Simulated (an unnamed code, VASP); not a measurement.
**Cu in VASP and in the unnamed code**

File INCAR:

```
SYSTEM = Cu
PREC = Accurate
ENCUT = 600
EDIFF = 1E-6
ISMEAR = 0
SIGMA = 0.1
LREAL = .FALSE.
LASPH = .TRUE.
NELM = 60
ALGO = Normal
ISIF = 3
LWAVE = .FALSE.
LCHARG = .FALSE.
GGA = PE
IBRION = 2
NSW = 80
EDIFFG = -0.003
```

File KPOINTS:

```
Automatic mesh
0
G
  24 24 24
  0 0 0
```

POSCAR

```
Cu
1.0
    0.0000000000      1.8050000000      1.8050000000
    1.8050000000      0.0000000000      1.8050000000
    1.8050000000      1.8050000000      0.0000000000
Cu
1
Direct
    0.0000000000      0.0000000000      0.0000000000
```

Input for the unnamed code:

```yaml
crystal:
  lattice:
    - [0.0, 1.805, 1.805]
    - [1.805, 0.0, 1.805]
    - [1.805, 1.805, 0.0]
  atoms:
    - { symbol: Cu, position: [0.0, 0.0, 0.0] }
scf:
  occupations: { method: gaussian, width: 0.1 }
output:
  forces: true
  stress: true
  eigenvalues: true
  write_density: true
  write_potential: true
  elf: true
  volumetric_format: npy
hamiltonian:
  xc: pbe
relax:
  f_tol: 0.003
  max_steps: 60
  cell: { stress_tol: 0.02 }
kpoints:
  mp_grid: { grid: [24, 24, 24] }
```

Alike in both runs: task relaxation of cell and atoms; functional PBE; k mesh 24 × 24 × 24; occupations gaussian, width 0.1 eV; no spin polarisation.

|  | VASP | unnamed code |
| --- | --- | --- |
| version | VASP 6.6.1 | unnamed code |
| potentials or method | VASP PAW PBE potentials, release 64 (Cu) | scalar-relativistic, plane waves, PAW |
| plane-wave cutoff (eV) | 600 | 420 |
| valence electrons in the cell | 11 | 19 |

|  | VASP | unnamed code | unnamed code less VASP |
| --- | --- | --- | --- |
| gap on the k mesh at the Fermi level, each at its own relaxed structure (eV) | none | none | - |
| relaxed volume (Å³/atom) | 12.01 | 11.96 | -0.047 |
| relaxed cell length with the largest relative difference (Å) | 2.570 | 2.567 | -0.0034 |
| energy change over the relaxation (meV/atom) | -2 | -1 | +0.8 |

A gap of «none» marks a metal or a gap that the smearing closes. The two sets of potentials don't hold the same shells in valence.

Time and hardware:

- unnamed code: 5.8 s of wall time on 8 threads of an Arm Neoverse N1, started by `dft run input.yaml --threads 8 --pin off --max-ram 16384MiB --backend cpu --events-out ev --progress --plain --runs-dir out`.

Each run was timed once on a host shared with other jobs, which can slow it. The unnamed code's time covers its whole relaxation, of 5 steps. The unnamed code was a development build.
